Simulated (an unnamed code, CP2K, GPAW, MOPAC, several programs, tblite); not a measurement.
## What each method gives for Ga2SbAs (ordering on wurtzite)

An ordered 4-atom cell of Ga2SbAs on the wurtzite lattice (P3m1), relaxed with r2SCAN in the unnamed code, was computed with several methods. Space group P3m1 (No. 156), trigonal; conventional cell a = 4.165 Å, c = 6.870 Å, 25.81 Å³ an atom. Around As lie 4 Ga at 2.46–2.52 Å; around Sb lie 4 Ga at 2.60–2.66 Å; around Ga lie 1 As at 2.46 Å and 3 Sb at 2.60 Å; around Ga lie 3 As at 2.52 Å and 1 Sb at 2.66 Å. Computed, not measured; no magnetism was allowed, and whether the structure is a known phase isn't checked.

```
As Sb Ga
1.0
     4.16545    0.00000    0.00000
    -2.08272    3.60738    0.00000
     0.00000    0.00000    6.86978
As Sb Ga
1 1 2
Direct
  0.66667 0.33333 0.99939
  0.33333 0.66667 0.49858
  0.66667 0.33333 0.64068
  0.33333 0.66667 0.11135
```

Gaps and times are for a single point on this cell; volume and bulk modulus come from each method's own relaxation or energy curve at fixed shape, which is too stiff where a cell has free coordinates or axes. Times are rough, from shared hosts (Arm Neoverse V2), and each method has its own mesh and cell size. A double dagger marks a value from a curve with shape and coordinates held. PM7 (MOPAC): levels, charges or heat of formation failed a check of plausibility, so no values are given. PM6 (MOPAC), PM7 (MOPAC), GFN1-xTB (tblite) treat a cluster of cells at its zone centre, which samples few k points: where these miss a band edge, the gap comes out too large for that reason alone. Gaps from k meshes are read at a limited set of points (mesh, symmetry points, PBE's band edges), so each method's own least gap may be somewhat smaller. xTB and the PM methods were fitted mostly to molecules, and can miss a solid's gap by electronvolts. Minimal bases can be far off for gaps. d marks a direct gap, i an indirect one (no mark: not told apart), a dash a value that wasn't computed or didn't pass its checks.

```tsv
method	kind	gap (eV)	own volume (Å³/atom)	bulk modulus (GPa)	atoms computed	processor time
light PBE (260 eV and a coarse mesh)	light plane-wave	overlap 0.07	–	–	4	3.7 s
GFN1-xTB (tblite)	tight binding	0	27.54‡	56‡	72	
PBE/SZV (CP2K)	small basis	0	27.56‡	55‡	4	
PM6 (MOPAC)	semi-empirical	3.64	–	–	72	
PM7 (MOPAC)	semi-empirical	–	–	–	72	
PBE	semilocal	overlap 0.09	26.86	51‡	4	23 s
PBE/DZVP (CP2K)	small basis	overlap 0.06	27.18‡	50‡	4	
PBE/single zeta (GPAW)	small basis	0	–	–	4	
r2SCAN	semilocal	0	25.81	61‡	4	59 s
```

Volumes against r2SCAN's: PBE +4.1 %.

Runs without a result: GFN2-xTB (tblite) (single point).

With PBE and r2SCAN the bands overlap or touch, or nearly. Semilocal functionals can close a real gap, so this doesn't show a metal; small gaps of other methods may in turn close between the points read or with spin-orbit coupling, and the solid may be a semimetal.

No spin-orbit coupling is included; it can move band edges with weight on the heavy atoms by tenths of an eV.
